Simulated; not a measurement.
Level of theory: DFT PBE, scalar-relativistic, plane waves, PAW. All cells share a 420 eV cutoff and Γ-centred k meshes spaced about 0.3 Å⁻¹ or finer (0.25 for metals, 2π included). No spin polarisation.

All energies are static (0 K, no zero-point motion).

Two forms of Sb2Te2O3 were relaxed alike.

A.

```xyz
14
Lattice="8.3220 0.0000 0.0000 0.0000 8.9705 0.0000 0.0000 0.0000 5.7733" Properties=species:S:1:pos:R:3 pbc="T T T"
Sb    7.3512    1.6205    3.5765
Sb    0.9709    7.3500    3.5765
Sb    7.3512    7.3500    0.6899
Sb    0.9709    1.6205    0.6899
Te    5.4821    4.9354    3.6773
Te    5.4821    4.0351    0.7907
Te    2.8400    4.9354    0.7907
Te    2.8400    4.0351    3.6773
O     7.9049    2.4902    1.8496
O     0.4171    6.4803    1.8496
O     0.0000    0.0000    2.8599
O     7.9049    6.4803    4.7363
O     0.4171    2.4902    4.7363
O     0.0000    0.0000    5.7466
```

B.

```xyz
7
Lattice="2.9097 1.6799 8.9604 -2.9097 1.6799 8.9604 0.0000 -3.3599 8.9604" Properties=species:S:1:pos:R:3 pbc="T T T"
Sb    0.0000    0.0000    7.9493
Sb    0.0000    0.0000   18.9319
Te    0.0000    0.0000   12.1376
Te    0.0000    0.0000   14.7436
O     0.0000    1.6799    8.9604
O    -1.4549   -0.8400    8.9604
O     1.4549   -0.8400    8.9604
```

Problem. Which form is favoured at zero pressure, and by what margin per atom?

Solution. A is lower, by 199 meV/atom. A has space group Pcc2 (No. 27), 30.8 Å³/atom and a gap of 0.70 eV on its mesh; B has space group R-3m (No. 166), 37.5 Å³/atom and no gap. Counting O atoms around Sb and Te (those within 1.25 times the shortest such distance or 1.15 times the sum of covalent radii; the shortest distance is added where it is long for a bond), A has Sb 3, Te 1 from 3.1 Å and B has Sb 3, Te 3 from 3.6 Å. A holds Te–Te chains (shortest 2.79 Å); B holds Te–Te pairs (shortest 2.61 Å). In A, around Sb lie 3 O at 2.01–2.02 Å; Te is surrounded by 1 Te at 2.79 Å, 2 Te at 3.02 Å and 1 O at 3.06 Å; around O on a site of symmetry 1 lie 2 Sb at 2.01 Å, 1 O at 2.72 Å, 3 O at 3.00–3.15 Å and 1 Te at 3.06 Å; 1 more site not described. In B, Sb is surrounded by 3 O at 1.96 Å; Te is surrounded by 1 Te at 2.61 Å; around O lie 2 Sb at 1.96 Å. Both come from trial cells of a structure search.

Weakly bound directions are ill-defined at this level, which has no dispersion term (R-3m), and this can change margins and order among such cells. These runs have no spin–orbit coupling, which can matter for Sb and Te. Kohn–Sham gaps at this level usually fall short of measured ones. The missing spin–orbit coupling can work the other way here. A magnetic state wasn't ruled out in cells without spin, among them R-3m. With atoms moved at random, A went lower on a coarse mesh, which no converged run confirmed. Other cells relaxed within their symmetry can be saddle points.

Of two of the runs behind this (PBE cell relaxation; inputs of 7 to 14 atoms), the shorter took 2.9 min of wall time and the longer 5.1 min, on 1 to 4 threads of Arm Neoverse V2. Launch command of the longer: `dft run input.yaml --threads 4 --pin off --max-ram 10240MiB --backend cpu --events-out ev --progress --plain --runs-dir out`. The hosts were shared with other jobs. The program was a development build.
